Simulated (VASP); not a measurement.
Wanted: the native input for a VASP 6.6.1 run.

- Task: single point
- Functional: PBE
- Potentials or basis: VASP PAW PBE potentials, release 64 (Si, Br)
- Cutoff: 520 eV
- k mesh: 9 × 9 × 1
- Occupations: gaussian, width 0.1 eV
- Spin: no spin polarisation
- Dipole correction: yes
- Further INCAR settings: ALGO = Fast; EDIFF = 1e-06; NBANDS = 24

The structure of SiBr4 lies in POSCAR:

```
SiBr4
1.0
    4.9884016295     -0.0000002317      0.0000000000
   -2.4942006141      4.3200826513      0.0000000000
    0.0000000000      0.0000000000     29.8965644992
Si Br
1 4
Direct
    1.0000000000      0.0000000000      0.2675892744
    0.3333333333      0.6666666667      0.2101898182
    0.6666666667      0.3333333333      0.2101898182
    0.3333333333      0.6666666667      0.3249887305
    0.6666666667      0.3333333333      0.3249887305
```

The cell was built by a generator and needn't be a form met in nature.

The input as run:

INCAR

```
SYSTEM = SiBr4
  ALGO = Fast
  DIPOL = 0.5 0.5 0.268
  EDIFF = 1E-6
  ENCUT = 520
  GGA = PE
  IDIPOL = 3
  ISIF = 2
  ISMEAR = 0
  LASPH = .True.
  LCHARG = .False.
  LDIPOL = .True.
  LREAL = .False.
  LWAVE = .False.
  NBANDS = 24
  NELM = 100
  PREC = Accurate
  SIGMA = 0.1
```

KPOINTS

```
k-points
0
Gamma
  9 9 1
  0 0 0
```

Potentials or basis: VASP PAW PBE potentials, release 64 (Si, Br).

Launch:

```bash
$ cat potpaw_PBE.64/Si/POTCAR potpaw_PBE.64/Br/POTCAR > POTCAR
$ mpirun -np 1 vasp_std > vasp.out
```

It gave:

```yaml
Largest_force: 0.029 eV/Å
Band_gap_on_the_k_mesh: none (metal or under the smearing width)
```

It took 3.1 min on 1 thread of Intel(R) Xeon(R) 6975P-C (Granite Rapids), on a shared host, peak memory 0.78 GiB.
